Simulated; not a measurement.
## NbTlTe₂, before and after

The cell of NbTlTe₂ is invented: ordered mixture on the cation sites of wurtzite (P3m1, No. 156) (occupants of the shared sites, in ratio, Nb: 1, Tl: 1). Lengths were set from tabulated atomic sizes, so they are only a guess.

start.cif

```cif
data_structure
_symmetry_space_group_name_H-M 'P 1'
_symmetry_Int_Tables_number 1
_cell_length_a 4.9530
_cell_length_b 4.9530
_cell_length_c 8.0883
_cell_angle_alpha 90.000
_cell_angle_beta 90.000
_cell_angle_gamma 120.000
_cell_volume 171.84
loop_
_atom_site_label
_atom_site_type_symbol
_atom_site_fract_x
_atom_site_fract_y
_atom_site_fract_z
_atom_site_occupancy
Nb1 Nb 0.33333 0.66667 0.00000 1
Tl1 Tl 0.66667 0.33333 0.50000 1
Te1 Te 0.33333 0.66667 0.37500 1
Te2 Te 0.66667 0.33333 0.87500 1
```

All numbers below come from DFT PBE, scalar-relativistic, plane waves, PAW. Cutoff 420 eV, Gaussian smearing, Γ-centred meshes. Cell and atoms relax first on a coarse mesh and then on a finer one. In between, the cell is made exact in the group found at 0.06 Å. In metals the finer mesh still leaves noise of several meV/atom or more. The steps can't lower the symmetry of their start. No spin polarisation in the relaxation; trial moments died out in a coarse test.

end.cif

```cif
data_structure
_symmetry_space_group_name_H-M 'P 1'
_symmetry_Int_Tables_number 1
_cell_length_a 4.0816
_cell_length_b 4.0816
_cell_length_c 9.9205
_cell_angle_alpha 90.000
_cell_angle_beta 90.000
_cell_angle_gamma 120.000
_cell_volume 143.13
loop_
_atom_site_label
_atom_site_type_symbol
_atom_site_fract_x
_atom_site_fract_y
_atom_site_fract_z
_atom_site_occupancy
Nb1 Nb 0.33333 0.66667 0.03689 1
Tl1 Tl 0.66667 0.33333 0.51346 1
Te1 Te 0.33333 0.66667 0.30247 1
Te2 Te 0.66667 0.33333 0.89718 1
```

The symmetry stays P3m1 (No. 156). The volume per atom shrinks by 16.7 %, from 43.0 to 35.8 Å³. The shortest distance goes from 3.03 Å (Nb–Te and Tl–Te) to 2.63 Å (Nb–Te). The ratio c/a of the conventional cell changes by a factor of 1.49. The energy falls by about 0.45 eV/atom (the start's value is from the coarse mesh).

For NbTlTe₂, the volume per atom is 35.8 Å³, the density is 6.4 g/cm³ and the formation energy is +0.06 eV/atom. The gap on the 12×12×6 mesh of the 4-atom cell is 0 eV (a metal).

Formation energies are uncorrected and refer to the elements' standard structures at the same level. A positive value: parting into the elements would lower its energy.

The last run used Gaussian smearing of 0.10 eV. No dispersion correction is applied, so the spacing and binding between layers, chains or molecules are poorly described. These runs have no spin–orbit coupling, which can matter for Te and Tl. The reference form of Te is held partly by dispersion forces, which this level lacks. Symmetry constrained the relaxation, so the result can be a saddle point. In all, the 3 runs took 14 min on 1 thread of Arm Neoverse N1, on a shared host.
